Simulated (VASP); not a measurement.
**From VASP inputs to the unnamed code: RbH (zincblende)**

INCAR

```
IBRION = 2
SIGMA = 0.02
GGA = CA
NSW = 40
NELM = 120
NBANDS = 12
LWAVE = .FALSE.
LREAL = .FALSE.
ENCUT = 600
LCHARG = .FALSE.
LASPH = .TRUE.
ISMEAR = -1
EDIFF = 1E-7
PREC = Accurate
ISIF = 3
EDIFFG = -5E-3
```

KPOINTS

```
KPOINTS created by Atomic Simulation Environment
0
Gamma
6 6 6
0 0 0
```

POSCAR

```
Rb H
 1.0000000000000000
     0.0000000000000000    3.2934063999111256    3.2934063999111256
     3.2934063999111256    0.0000000000000000    3.2934063999111256
     3.2934063999111256    3.2934063999111256    0.0000000000000000
 Rb  H
   1   1
Cartesian
 -0.0000000000000000 -0.0000000000000000  0.0000000000000000
  1.6467031999555626  1.6467031999555626  1.6467031999555626
```

VASP ran with the recommended LDA PAW datasets (10 valence electrons in the cell).

Q: Write an unnamed-code input for this cell and level of theory.

A: 

```yaml
crystal:
  lattice:
    - [0.0, 3.2934063999, 3.2934063999]
    - [3.2934063999, 0.0, 3.2934063999]
    - [3.2934063999, 3.2934063999, 0.0]
  atoms:
    - { symbol: Rb, position: [0.0, 0.0, 0.0] }
    - { symbol: H, position: [0.25, 0.25, 0.25] }
kpoints:
  mp_grid: { grid: [6, 6, 6] }
hamiltonian:
  xc: lda
scf:
  occupations: { method: fermi_dirac, width: 0.02 }
relax:
  f_tol: 0.005
  cell: {}
```

Other inputs would serve too.

```csv
,VASP,unnamed code
relaxed cell vector lengths,"4.485, 4.485, 4.485 Å","4.488, 4.488, 4.488 Å"
relaxed cell volume,63.81 Å³,63.92 Å³
```

Each program uses its own PAW datasets. VASP's cell holds 10 valence electrons and the unnamed code's 10. LDA means the Perdew–Zunger form with relativistic exchange in VASP and the Perdew–Wang form in the unnamed code.

Cost: the LDA relaxation behind this (2 atoms in its input) needed 14 s (wall time) on one MPI rank of Intel Xeon Platinum 8488C. Launch command: `mpirun -np 1 vasp_std`. The host was shared with other jobs.
